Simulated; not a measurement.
Geometry optimisation: input, command and trajectory.

```yaml
crystal:
  lattice:
    - [4.6263347136, 0.0, 0.0]
    - [-2.3131673568, 4.0065233884, 0.0]
    - [0.0, 0.0, 3.3176550833]
  atoms:
    - { symbol: Sb, position: [0.3333333333, 0.6666666667, 0.4783] }
    - { symbol: Sb, position: [0.6666666667, 0.3333333333, 0.5217] }
    - { symbol: C, position: [0.0, 0.0, 0.0] }
basis:
  ecutwfc: 420
kpoints:
  mp_grid: { grid: [6, 6, 6] }
hamiltonian:
  xc: pbe
scf:
  occupations: { method: gaussian, width: 0.1 }
  lower_state_search: "off"
output:
  forces: true
  stress: true
  eigenvalues: true
relax:
  adjacent_minimum: "off"
  f_tol: 0.04
  max_steps: 70
  cell: { stress_tol: 0.4 }
```

```bash
dft run input.yaml --threads 1 --pin off --max-ram 2560MiB --backend cpu --events-out ev --progress --plain --runs-dir out
```

The calculation used DFT PBE, scalar-relativistic, plane waves, PAW.

Of 36 frames 10 are shown, positions in Å and forces in eV/Å; the SCF threshold varies from step to step. Steps run on the plane waves of an earlier cell, with a Pulay correction in the pressure. The basis is chosen afresh for the last frame, the zero of the energies, and at times for earlier ones too; energy and pressure step there, also at an unchanged geometry. Here that happened at steps 14 (-21 meV/atom, 1.3 GPa), 26 (-50 meV/atom, 3.1 GPa), 34 (-3 meV/atom, 0.2 GPa); the frames before carry an error of that size. The mark taken_back stands on steps that the optimiser undid.

```xyz
3
Lattice="4.6263 0.0000 0.0000 -2.3132 4.0065 0.0000 0.0000 0.0000 3.3177" Properties=species:S:1:pos:R:3:forces:R:3 pbc="T T T" step=1 free_energy_over_end_meV_per_atom=1138.55 pressure_GPa=8.36
Sb    0.0000    2.6710    1.5868    0.0000    0.0000   -0.4190
Sb    2.3132    1.3355    1.7308    0.0000    0.0000    0.4190
C     0.0000    0.0000    0.0000    0.0000    0.0000    0.0000
3
Lattice="4.7642 0.0000 0.0000 -2.3821 4.1259 0.0000 0.0000 0.0000 3.1351" Properties=species:S:1:pos:R:3:forces:R:3 pbc="T T T" step=5 free_energy_over_end_meV_per_atom=775.94 pressure_GPa=-0.98
Sb    0.0000    2.7506    0.8882    0.0000    0.0000   -0.3718
Sb    2.3821    1.3753    2.2468    0.0000    0.0000    0.3718
C     0.0000    0.0000    0.0000    0.0000    0.0000    0.0000
3
Lattice="4.2672 0.0000 0.0000 -2.1336 3.6955 0.0000 0.0000 0.0000 3.7248" Properties=species:S:1:pos:R:3:forces:R:3 pbc="T T T" step=9 free_energy_over_end_meV_per_atom=427.05 pressure_GPa=0.44
Sb    0.0000    2.4637    0.9660    0.0000    0.0000   -0.1867
Sb    2.1336    1.2318    2.7588    0.0000    0.0000    0.1867
C     0.0000    0.0000    0.0000    0.0000    0.0000    0.0000
3
Lattice="4.0848 0.0000 0.0000 -2.0424 3.5375 0.0000 0.0000 0.0000 4.0942" Properties=species:S:1:pos:R:3:forces:R:3 pbc="T T T" step=13 free_energy_over_end_meV_per_atom=348.96 pressure_GPa=0.06
Sb    0.0000    2.3583    1.0443    0.0000    0.0000    0.0190
Sb    2.0424    1.1792    3.0499    0.0000    0.0000   -0.0190
C     0.0000    0.0000    0.0000    0.0000    0.0000    0.0000
3
Lattice="3.8671 0.0000 0.0000 -1.9336 3.3490 0.0000 0.0000 0.0000 4.5320" Properties=species:S:1:pos:R:3:forces:R:3 pbc="T T T" step=17 free_energy_over_end_meV_per_atom=221.20 pressure_GPa=0.87
Sb    0.0000    2.2327    1.2549    0.0000    0.0000    0.1846
Sb    1.9336    1.1163    3.2772    0.0000    0.0000   -0.1846
C     0.0000    0.0000    0.0000    0.0000    0.0000    0.0000
3
Lattice="3.6464 0.0000 0.0000 -1.8232 3.1579 0.0000 0.0000 0.0000 5.0193" Properties=species:S:1:pos:R:3:forces:R:3 pbc="T T T" step=20 free_energy_over_end_meV_per_atom=144.72 pressure_GPa=0.09
Sb    0.0000    2.1052    1.3926    0.0000    0.0000   -0.3720
Sb    1.8232    1.0526    3.6267    0.0000    0.0000    0.3720
C     0.0000    0.0000    0.0000    0.0000    0.0000    0.0000
3
Lattice="3.5311 0.0000 0.0000 -1.7655 3.0580 0.0000 0.0000 0.0000 5.2752" Properties=species:S:1:pos:R:3:forces:R:3 pbc="T T T" step=24 free_energy_over_end_meV_per_atom=117.22 pressure_GPa=-0.18
Sb    0.0000    2.0387    1.3931    0.0000    0.0000   -0.0463
Sb    1.7655    1.0193    3.8821    0.0000    0.0000    0.0463
C     0.0000    0.0000    0.0000    0.0000    0.0000    0.0000
3
Lattice="3.4525 0.0000 0.0000 -1.7262 2.9899 0.0000 0.0000 0.0000 5.5487" Properties=species:S:1:pos:R:3:forces:R:3 pbc="T T T" step=28 free_energy_over_end_meV_per_atom=23.50 pressure_GPa=1.91
Sb    0.0000    1.9933    1.4314    0.0000    0.0000   -0.0128
Sb    1.7262    0.9966    4.1173    0.0000    0.0000    0.0128
C     0.0000    0.0000    0.0000    0.0000    0.0000    0.0000
3
Lattice="3.3781 0.0000 0.0000 -1.6890 2.9255 0.0000 0.0000 0.0000 5.9635" Properties=species:S:1:pos:R:3:forces:R:3 pbc="T T T" step=32 free_energy_over_end_meV_per_atom=3.42 pressure_GPa=-0.46 taken_back
Sb    0.0000    1.9503    1.4745    0.0000    0.0000   -0.0089
Sb    1.6890    0.9752    4.4890    0.0000    0.0000    0.0089
C     0.0000    0.0000    0.0000    0.0000    0.0000    0.0000
3
Lattice="3.3565 0.0000 0.0000 -1.6782 2.9068 0.0000 0.0000 0.0000 6.0105" Properties=species:S:1:pos:R:3:forces:R:3 pbc="T T T" step=36 free_energy_over_end_meV_per_atom=0.00 pressure_GPa=0.28
Sb    0.0000    1.9379    1.4788    0.0000    0.0000   -0.0140
Sb    1.6782    0.9689    4.5318    0.0000    0.0000    0.0140
C     0.0000    0.0000    0.0000    0.0000    0.0000    0.0000
```

The start puts this composition into another compound's structure type, which needn't suit it. At the end the space group is P-3m1 (tolerance 0.05 Å).

The run took 49 s on 1 thread of Intel(R) Xeon(R) 6975P-C (Granite Rapids), with other jobs on the host, peak memory 0.38 GiB.

The k mesh is coarse.